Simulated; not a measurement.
An ordered 8-atom cell of Cd3HgSe4 on the zincblende lattice (I-42m), relaxed with r2SCAN. Space group I-42m (No. 121), tetragonal; conventional cell a = 6.146 Å, c = 12.294 Å, 29.02 Å³ an atom. Cd has 4 Se at 2.66 Å; Se has 3 Cd at 2.66 Å and 1 Hg at 2.68 Å; Hg has 4 Se at 2.68 Å.

```cif
data_structure
_symmetry_space_group_name_H-M 'P 1'
_symmetry_Int_Tables_number 1
_cell_length_a 7.5279
_cell_length_b 7.5279
_cell_length_c 7.5279
_cell_angle_alpha 131.817
_cell_angle_beta 131.817
_cell_angle_gamma 70.518
_cell_volume 232.17
loop_
_atom_site_label
_atom_site_type_symbol
_atom_site_fract_x
_atom_site_fract_y
_atom_site_fract_z
_atom_site_occupancy
Cd1 Cd 0.75000 0.25000 0.50000 1
Se1 Se 0.12590 0.62248 0.00000 1
Cd2 Cd 0.50000 0.50000 0.00000 1
Se2 Se 0.87410 0.87410 0.49658 1
Cd3 Cd 0.25000 0.75000 0.50000 1
Se3 Se 0.62248 0.12590 0.00000 1
Hg1 Hg 0.00000 0.00000 0.00000 1
Se4 Se 0.37752 0.37752 0.50342 1
```

3 runs of the program on this cell differ in the functional (and in the settings that go with it). Levels are in eV from each run's valence top; v1 is the last filled band, c1 the first empty one.

Run A, mean stress 0.0 GPa (compression positive):
```tsv
point	v5	v3	v1	c1	c2	c3
Γ	-2.04	0.00	0.00	1.62	4.60	4.98
X	-0.95	-0.80	-0.72	3.24	3.87	5.02
P	-1.39	-0.89	-0.76	3.63	4.54	4.54
```

Run B, mean stress 0.0 GPa (compression positive):
```tsv
point	v5	v3	v1	c1	c2	c3
Γ	-1.88	0.00	0.00	0.59	3.49	3.69
X	-0.87	-0.73	-0.66	2.05	2.73	3.76
P	-1.28	-0.80	-0.70	2.40	3.36	3.36
```

Run C, mean stress +0.1 GPa (compression positive):
```tsv
point	v5	v3	v1	c1	c2	c3
Γ	-1.99	0.00	0.00	1.04	3.96	4.30
X	-0.92	-0.78	-0.70	2.59	3.23	4.34
P	-1.34	-0.86	-0.74	2.97	3.88	3.88
```

Question: Match the runs to r2SCAN, HSE06, PBE0.

Answer: A is PBE0, B is r2SCAN, C is HSE06. In order of the gap: r2SCAN 0.59, HSE06 1.04, PBE0 1.62 eV.

The calculation is spin-unpolarised, and the structure need not be a phase that has been made.

Spin-orbit coupling is left out; in compounds of Pb, Bi, Tl or Hg it can lower a gap by up to about 1 eV, split its edges or invert the bands.

The stress of a hybrid is loosely converged in these runs.

Wall-clock times with 8 atoms in the input: r2SCAN single point, 54 s on 2 threads; PBE band structure, 57 s on 2 threads; PBE relaxation, 91 s on 2 threads; PBE0 single point, 2.7 min on one NVIDIA H100 GPU, with 2 threads; HSE06 single point, 3 min on one NVIDIA H100 GPU, with 2 threads; r2SCAN relaxation, 3.4 min on 2 threads. They ran on 2 threads of AMD EPYC 7R13 (Zen 3), plus one NVIDIA H100 GPU for 2 of the runs. Launch command of the longest: `dft run input.yaml --threads 2 --pin off --max-ram 29491MiB --backend cpu --events-out ev --progress --plain --runs-dir out`. Each time covers all that its run computed. The hosts were shared, and the program was a development build.
